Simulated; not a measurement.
# Calculated with an electronic-structure code: SiC, settings compared

Launch command:

```bash
dft run input.yaml --threads 1 --pin off --max-ram 2560MiB --backend cpu --events-out ev --progress --plain --runs-dir out
```

The input file (plane waves):

```yaml
crystal:
  lattice:
    - [0.0, 2.169933, 2.169933]
    - [2.169933, 0.0, 2.169933]
    - [2.169933, 2.169933, 0.0]
  atoms:
    - { symbol: Si, position: [0.0, 0.0, 0.0] }
    - { symbol: C, position: [0.5, 0.5, 0.5] }
  symmetry: { tolerance: 0.0003 }
kpoints:
  mp_grid: { grid: [7, 7, 7], shift: [0, 0, 0] }
magnetization:
  spin_polarized: false
scf:
  occupations: { method: fermi_dirac }
hamiltonian:
  pseudopotentials: { kind: paw }
  xc: r2scan
basis:
  ecutwfc: 500
output:
  forces: true
  stress: true
  eigenvalues: true
  write_density: true
  write_potential: true
  elf: true
  volumetric_format: npy
```

Origin of the cell: a known structure type with other elements, at an estimated volume, so it need not be a known compound.

The smearing width isn't typed, so it takes its default of 0.1 eV.

Output of this run (shortened):

```
Pseudopotentials: kind: paw
Pseudopotential: Si, paw, valence charge 4, recommended cutoff 500 eV (meta_gga), Si.paw
Pseudopotential: C, paw, valence charge 4, recommended cutoff 500 eV (meta_gga), C.paw
Functional definition: r2SCAN
  exchange = r2scan_x(k0 = k0, k1 = k1, a1 = a1)
  correlation = r2scan_c
Crystal: 2 atoms, lattice volume = 20.435 Å³
Basis set: ecut = 500 eV, 531 PW (Γ), exchange–correlation on 96×96×96 points (64 copies of the dense FFT grid, shifted against one another)
Bands: 8, of which v1, the nominal top of the filled ones, is band 4 counted from 1 (3 counted from 0)
Symmetry: 48 space group operations
Space group: Fm-3m (ITA 225), of the structure as read, at distance tolerance 8.2e-4 Å
[… 7 lines left out …]
Initial density: superposition of atomic densities (neutral atoms: chi_scale 0, normalization atom), corrected by the library's trained network
Functional: x = r2scan, c = r2scan; τ floored in thin density (d = 2e-4 eV/Å³)
SCF iter   1: F=—  HF=-889.078066 eV  Δρ=6.85e-3  dr2=8.87e-3  dr2_τ=9.47e-2
SCF iter   2: F=—  HF=-889.130139 eV  Δρ=3.99e-3  dr2=1.75e-3  dr2_τ=5.09e-5
SCF iter   3: F=—  HF=-889.130115 eV  Δρ=4.21e-4  dr2=2.20e-5  dr2_τ=1.11e-5
SCF iter   4: F=—  HF=-889.130124 eV  Δρ=1.06e-4  dr2=2.57e-6  dr2_τ=1.77e-7
SCF iter   5: F=-889.130124 eV  HF=-889.130124 eV  Δρ=2.72e-5  dr2=6.57e-8  dr2_τ=8.88e-9
SCF iter   6: F=-889.130124 eV  HF=-889.130124 eV  Δρ=5.78e-6  dr2=6.43e-9  dr2_τ=3.43e-10
SCF 1 converged in 6 iterations: F = -889.130124 eV  dr2 = 6.43e-9
SCF converged after 6 iterations
Free energy (F): -889.130124 eV
Harris-Foulkes:  -889.130124 eV  (|F-HF|=1.32e-9)
Internal energy: -889.116826 eV  (E = F + TS)
E sigma→0 (E₀):  -889.123475 eV
Entropy (-TS):   -0.013298 eV (-6.649 meV/atom)
Fermi energy:    10.727526 eV
--- Per-component energies (eV) ---
  E_band       = 33.282143
  E_kinetic    = 127.525264
  E_local      = -65.995842  (includes V_loc(G=0)·N_el)
  E_nonlocal   = 47.217375
  E_hartree    = 20.783122
  E_xc         = -98.295515
  E_vxc        = -114.915442  (∫ρ·V_xc dr)
  E_paw        = -618.997761  (= ΣΔE_a)
  E_vpaw       = -7.759975  (= ΣTr[D̂ρ^β])
  E_aug_tail   = 0.000008  (compensation charges beyond the density's cutoff)
  E_vtau       = 5.645118  (kinetic-family band-sum trace: ∫τ·v_τ [+ j·A + Jᵃ·Aᵃ] dr)
  E_ewald      = -301.252271
  E_core_change = -0.101207  (= ΣΔE_core)
  E_smearing   = -0.013298  (= −TS)
  Σ components = -889.130124   (vs F -889.130124, Δ=0.00e0)
--- Forces (eV/Å), atoms counted from 1 ---
  atom   1  Si    -0.000000     0.000000    -0.000000
  atom   2  C      0.000000    -0.000000    -0.000000
  max |Σ_I F_I| component: 0.0 eV/Å
--- Stress (GPa, compression-positive) ---
      -35.935797       0.000000       0.000000
        0.000000     -35.935797       0.000000
        0.000000       0.000000     -35.935797
  P = ⅓ Tr σ = -35.9358 GPa (-359.358 kbar)
```

The same input was run again with these changes:

1. `kpoints.mp_grid.grid` [7, 7, 7] → [6, 6, 6]; `scf.mixing.preconditioner` default → resta; `crystal.symmetry` { tolerance: 0.0003 } → { detect: false }
2. `scf.occupations.width` default → 0.01; `scf.convergence.dr2_threshold` default → 1.0e-11
3. `crystal.symmetry` { tolerance: 0.0003 } → { detect: false }
4. `scf.mixing.preconditioner` default → kerker_dos; `hamiltonian.xc` r2scan → pbe

| run | end | SCF iterations | P (GPa) | max force component (eV/Å) | moment (μB) | ΔE(σ→0) (meV/atom) |
| --- | --- | --- | --- | --- | --- | --- |
| base | converged | 6 | -35.94 | 0.000 | – | 0 |
| 1 | converged | 7 | -34.54 | 0.000 | – | 20.70 |
| 2 | converged | 8 | -36.08 | 0.000 | – | 0.07 |
| 3 | converged | 6 | -35.94 | 0.000 | – | 0.00 |
| 4 | converged | 6 | -31.92 | 0.000 | – | – |

Energies are compared only where functional, datasets, charge and starting cell are the same.

Not properties of the system: run 1 (too coarse or loose: `kpoints.mp_grid.grid` = [6, 6, 6]).

Caveats of the base run: the given cell is far from equilibrium, with atoms too close or a volume far off; the k mesh is coarse if the cell is a metal.

Time of the base run: 1.4 s on 1 thread of Arm Neoverse V1, on a shared host, peak memory 0.31 GiB, from the program's own first density.
